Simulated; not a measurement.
rocksalt-structured LaTe

The computed numbers are results of HSE06, scalar-relativistic (no spin polarisation) in a plane-wave PAW code at 420 eV, Γ-centred 6×6×6 mesh, 0.05 eV Gaussian smearing; PAW files: the program's generated set soft_2.

```
CELL_PARAMETERS angstrom
0.00000 3.22700 3.22700
3.22700 0.00000 3.22700
3.22700 3.22700 0.00000
ATOMIC_POSITIONS crystal
La 0.50000 0.50000 0.50000
Te 0.00000 0.00000 0.00000
```

The start was a prototype's sites filled with these elements; the Crystallography Open Database holds the compound in this structure.

The volume is at zero pressure for this level.

The cell has space group Fm-3m (read at 0.01 Å). In it the stress is 0.00, 0.00, 0.00, 0.00, 0.00, 0.00 GPa and the largest force component 0.000 eV/Å. Each change below starts from this cell, without further relaxation. Stress is in GPa, positive in compression, in the order xx, yy, zz, yz, xz, xy; energies are counted from the cell above and are free energies with the smearing's entropy, which match forces and stress in a metal.

Q: What happens when atom 1 (La) is moved by 0.20 Å along x?

A: The energy changes by 120.9 meV per cell, and the force on it along the shift is -1.239 eV/Å (−F/u = 6.19 eV/Å²). Stress: 2.93, -0.12, -0.12, 0.00, 0.00, 0.00.
```
atom  Fx (eV/Å)     Fy     Fz
 La1     -1.239  0.000  0.000
 Te2      1.239  0.000  0.000
```
In a harmonic crystal the energy would rise by −½F·u = ½ × 6.19 × 0.20² eV = 123.9 meV, which matches.

Q: What stress follows from an engineering strain of 1 % in xy, atoms carried along?

A: 0.00, 0.00, 0.00, 0.00, 0.00, -0.15 GPa; the energy changes by 0.3 meV per cell.
The change of the stress over the strain gives a clamped-atom stiffness of about 14.8 GPa for this component.

For elements this heavy, spin–orbit coupling would shift levels and gaps; it isn't included here. The cell is a metal with an odd number of electrons, and spin polarisation wasn't tried. Pressures of hybrids are less tightly converged. For a metal under a hybrid functional this mesh is coarse.

Cost: 3 timed runs behind this (HSE06 single point; inputs of 2 atoms) needed 40 s to 2.6 min of wall time each, on 4 threads of Arm Neoverse V2. Launch command: `dft run input.yaml --threads 4 --pin off --max-ram 8192MiB --backend cpu --events-out ev --progress --plain --runs-dir out`. The hosts were shared with other jobs. The program was a development build.
